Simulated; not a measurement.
In₃GaN₄ as one 8-atom ordering (Pmm2) on the zincblende lattice, relaxed with r2SCAN. The symmetry is Pmm2 (No. 25, orthorhombic); conventional cell a = 3.434 Å, b = 6.908 Å, c = 4.874 Å, 14.45 Å³ an atom. Around Ga lie 4 N at 1.96–2.01 Å; around N lie 2 Ga at 2.01 Å and 2 In at 2.17 Å; around In lie 4 N at 2.14–2.17 Å; around N lie 1 Ga at 1.96 Å and 3 In at 2.15–2.17 Å; around N lie 4 In at 2.14 Å.

```cif
data_structure
_symmetry_space_group_name_H-M 'P 1'
_symmetry_Int_Tables_number 1
_cell_length_a 3.4335
_cell_length_b 6.9081
_cell_length_c 4.8738
_cell_angle_alpha 90.000
_cell_angle_beta 90.000
_cell_angle_gamma 90.000
_cell_volume 115.60
loop_
_atom_site_label
_atom_site_type_symbol
_atom_site_fract_x
_atom_site_fract_y
_atom_site_fract_z
_atom_site_occupancy
Ga1 Ga 0.00000 0.00000 0.99611 1
N1 N 0.50000 0.00000 0.21099 1
In1 In 0.50000 0.23929 0.49938 1
N2 N 0.00000 0.23217 0.76602 1
In2 In 0.00000 0.50000 0.99953 1
N3 N 0.50000 0.50000 0.26256 1
In3 In 0.50000 0.76071 0.49938 1
N4 N 0.00000 0.76783 0.76602 1
```

3 runs of the program on this cell differ in the functional (and in the settings that go with it). Levels are in eV from each run's valence top; v1 is the last filled band, c1 the first empty one.

Run A, mean stress -1.1 GPa (compression positive):

| point | v5 | v3 | v1 | c1 | c2 | c3 |
| --- | --- | --- | --- | --- | --- | --- |
| Γ | -1.17 | -0.12 | 0.00 | 0.89 | 3.93 | 6.04 |
| X | -2.67 | -2.40 | -0.88 | 3.85 | 3.97 | 5.93 |
| S | -2.60 | -2.23 | -1.94 | 4.93 | 5.16 | 5.26 |

Run B, mean stress 0.0 GPa (compression positive):

| point | v5 | v3 | v1 | c1 | c2 | c3 |
| --- | --- | --- | --- | --- | --- | --- |
| Γ | -1.11 | -0.14 | 0.00 | 0.20 | 3.29 | 5.17 |
| X | -2.53 | -2.27 | -0.82 | 3.24 | 3.36 | 5.06 |
| S | -2.46 | -2.12 | -1.83 | 4.23 | 4.45 | 4.57 |

Run C, mean stress +4.4 GPa (compression positive):

| point | v5 | v3 | v1 | c1 | c2 | c3 |
| --- | --- | --- | --- | --- | --- | --- |
| Γ | -1.07 | -0.15 | -0.05 | 0.00 | 2.93 | 4.71 |
| X | -2.46 | -2.21 | -0.80 | 2.88 | 3.00 | 4.59 |
| S | -2.41 | -2.09 | -1.79 | 3.85 | 4.05 | 4.16 |

Q: Match the runs to PBE, r2SCAN, HSE06.

A: A is HSE06, B is r2SCAN, C is PBE. In order of the gap: PBE 0, r2SCAN 0.20, HSE06 0.89 eV. The stress vanishes for r2SCAN, which relaxed the cell.

The calculation is spin-unpolarised, and the structure need not be a phase that has been made.

Spin-orbit coupling is left out, which matters wherever the heavy atoms make up the band edges.

The stress of a hybrid is loosely converged in these runs.

The meshes of the hybrids are coarse, so their gaps aren't converged to the digits shown.

Wall time of the runs with 8 atoms in the input: PBE band structure, 11 s; r2SCAN single point, 12 s; r2SCAN relaxation, 40 s; PBE relaxation, 54 s; HSE06 single point, 72 s. They ran on 4 threads of Intel Xeon 6975P-C (Granite Rapids). Launch command: `dft run input.yaml --threads 4 --pin off --max-ram 6451MiB --backend cpu --events-out ev --progress --plain --runs-dir out`. The times give a sense of scale, and aren't a controlled comparison. The hosts were shared, and the program was a development build.
